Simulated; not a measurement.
Theory: DFT PBE, scalar-relativistic, plane waves, PAW. All cells share a 420 eV cutoff and Γ-centred k meshes spaced at most about 0.3 Å⁻¹ (about 0.25 or finer for metals, 2π included). No spin polarisation.

These are static total energies at zero pressure.

Compare these two cells of HfB5C2, each relaxed at this level.

1.

```cif
data_structure
_symmetry_space_group_name_H-M 'Cm'
_symmetry_Int_Tables_number 8
_cell_length_a 5.1657
_cell_length_b 3.2511
_cell_length_c 7.8273
_cell_angle_alpha 90.000
_cell_angle_beta 101.844
_cell_angle_gamma 90.000
_cell_volume 128.65
loop_
_atom_site_label
_atom_site_type_symbol
_atom_site_symmetry_multiplicity
_atom_site_Wyckoff_symbol
_atom_site_fract_x
_atom_site_fract_y
_atom_site_fract_z
_atom_site_occupancy
Hf1 Hf 2 a 0.03398 0.50000 0.93857 1
B1 B 2 a 0.42781 0.50000 0.12314 1
B2 B 2 a 0.59559 0.50000 0.69236 1
B3 B 4 b 0.13267 0.24885 0.48855 1
B4 B 2 a 0.77440 0.50000 0.17792 1
C1 C 2 a 0.85231 0.50000 0.39389 1
C2 C 2 a 0.26615 0.50000 0.67858 1
```

2.

```cif
data_structure
_symmetry_space_group_name_H-M 'Cm'
_symmetry_Int_Tables_number 8
_cell_length_a 8.9288
_cell_length_b 3.1005
_cell_length_c 6.2904
_cell_angle_alpha 90.000
_cell_angle_beta 121.284
_cell_angle_gamma 90.000
_cell_volume 148.82
loop_
_atom_site_label
_atom_site_type_symbol
_atom_site_symmetry_multiplicity
_atom_site_Wyckoff_symbol
_atom_site_fract_x
_atom_site_fract_y
_atom_site_fract_z
_atom_site_occupancy
Hf1 Hf 2 a 0.47582 0.50000 0.95181 1
B1 B 2 a 0.95351 0.50000 0.44474 1
B2 B 2 a 0.20283 0.50000 0.95867 1
B3 B 2 a 0.80794 0.50000 0.08966 1
B4 B 2 a 0.20436 0.50000 0.49179 1
B5 B 2 a 0.81728 0.50000 0.58076 1
C1 C 2 a 0.02348 0.50000 0.71896 1
C2 C 2 a 0.01679 0.50000 0.26361 1
```

**Question.** Which form is favoured at zero pressure, and by what margin per atom?

**Answer.** Cell 1 is lower, by 8 meV/atom. Cell 1 has space group Cm (No. 8), 8.0 Å³/atom and no gap on its mesh; cell 2 has space group Cm (No. 8), 9.3 Å³/atom and no gap. Counting B or Hf atoms around C (for each partner element, those within 1.25 times its shortest distance or 1.15 times the sum of covalent radii, where it is the nearest in units of that sum or under 1.3; a slash parts the counts of unlike sites), cell 1 has C 5/8 and cell 2 has C 5. Cell 1 holds B–B nets (shortest 1.62 Å); cell 2 holds B–B chains (shortest 1.77 Å). The denser one is the lower, and pressure would at first widen the difference. Even the lower one lies +0.18 eV/atom against the reference forms of the elements (uncorrected), so neither is stable at this level. In cell 1, around Hf lie 3 B at 2.24–2.31 Å, 6 B at 2.52–2.66 Å, 1 C at 2.57 Å, 2 C at 2.75 Å and 4 Hf at 3.05 Å; B on a site of symmetry m has 1 B at 1.75 Å, 2 B at 1.90 Å and 3 Hf at 2.24–2.31 Å; C on its first site has 5 B at 1.66–1.69 Å; 4 more sites not described. In cell 2, around Hf lie 4 C at 2.32–2.37 Å, 9 B at 2.46–2.64 Å and 2 Hf at 3.10 Å; around B on its first site lie 2 C at 1.50–1.51 Å and 2 B at 1.81–1.91 Å; C on its first site is surrounded by 3 B at 1.50–1.58 Å and 2 Hf at 2.32 Å; 5 more sites not described. Origin: cell 1, invented; cell 2, invented, then shaken at random and relaxed again.

For metals, differences of a few meV/atom aren't resolved. These runs have no spin–orbit coupling, which can matter for Hf. Cells relaxed within their symmetry can be saddle points.
